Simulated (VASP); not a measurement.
# LiH: optical spectrum of independent particles, by functional

LiH, Fm-3m (no. 225), 2 atoms in the cell.

| Functional | ε at zero frequency, electronic | Refractive index at 633 nm | Refractive index at 1064 nm | Direct gap on the mesh (eV) | Time (s) |
|---|---|---|---|---|---|
| PBE | 4.40 | 2.25 | 2.15 | 3.01 | 3.4 |
| LDA | 4.96 | 2.48 | 2.29 | 2.65 | 2.5 |
| PBEsol | 4.75 | 2.39 | 2.24 | 2.78 | 3.8 |
| r2SCAN | 3.76 | 2.03 | 1.97 | 3.61 | 14 |
| AM05 | 4.76 | 2.39 | 2.24 | 2.77 | 4.7 |

Limits: The 8×8×8 mesh is coarse for a spectrum: peaks stand apart that a denser mesh merges; the pull between electron and hole is left out; the onset follows the functional's gap, which semilocal functionals usually make too small.

## Input of the first row

INCAR:
```
  ALGO = Normal
  CSHIFT = 0.1
  EDIFF = 1E-7
  ENCUT = 580
  GGA = PE
  ISMEAR = 0
  KPAR = 4
  LASPH = T
  LCHARG = F
  LOPTICS = T
  LWAVE = T
  NBANDS = 18
  NEDOS = 2000
  PREC = Accurate
  SIGMA = 0.02
```

KPOINTS:
```
k-points
0
Gamma
  8 8 8
```

POSCAR:
```
LiH
1.0
    0.0000000000      2.0367500000      2.0367500000
    2.0367500000      0.0000000000      2.0367500000
    2.0367500000      2.0367500000      0.0000000000
Li H
1 1
Direct
    0.0000000000      0.0000000000      0.0000000000
    0.5000000000      0.5000000000      0.5000000000
```

Commands:
```
cat potpaw_PBE.64/Li_sv/POTCAR potpaw_PBE.64/H/POTCAR > POTCAR
mpirun -np 4 vasp_std > vasp.out
```

Changes of the last row against the first:
```
- GGA = PE
+ GGA = AM
```

VASP 6.6.1 took 3.4 s on 4 cores (Intel Xeon 6975P-C (Granite Rapids)), a shared host.
